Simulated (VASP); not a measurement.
ZnSnN2, 8 atoms in the cell. The typed cell holds 8 atoms: a = 7.004 Å, b = 3.432 Å, c = 4.703 Å, α = 90.49°, β = 90.73°, γ = 89.10°. The cell was built by a generator and needn't be a form met in nature.

| Quantity | Value |
| --- | --- |
| Program | VASP 6.6.1 |
| Task | relaxation of cell and atoms |
| Functional | PBE |
| Potentials or basis | VASP PAW PBE potentials, release 64 (Zn, Sn_d, N) |
| Cutoff | 520 eV |
| k mesh | 4 × 7 × 5 |
| Occupations | gaussian, width 0.15 eV |
| Spin | no spin polarisation |
| Further INCAR settings | PREC = Normal; LREAL = Auto; ALGO = Fast; EDIFF = 1e-05; ISYM = 0; IBRION = 2; EDIFFG = -0.03; NSW = 110; ISIF = 3 |

Potentials or basis: VASP PAW PBE potentials, release 64 (Zn, Sn_d, N).

The run is started by

```sh
$ cat potpaw_PBE.64/Zn/POTCAR potpaw_PBE.64/Sn_d/POTCAR potpaw_PBE.64/N/POTCAR > POTCAR
$ mpirun -np 4 vasp_std > vasp.out
```

Hardware: 4 MPI ranks on Intel(R) Xeon(R) Platinum 8488C (Sapphire Rapids), with other jobs on the host.

Question: Estimate the wall time of this run.

Answer: Wall time 7.3 min on 4 MPI ranks on Intel(R) Xeon(R) Platinum 8488C (Sapphire Rapids), on a shared host, peak memory 0.32 GiB a rank. Counts: scf iterations 179, k points 71, ion steps 26.
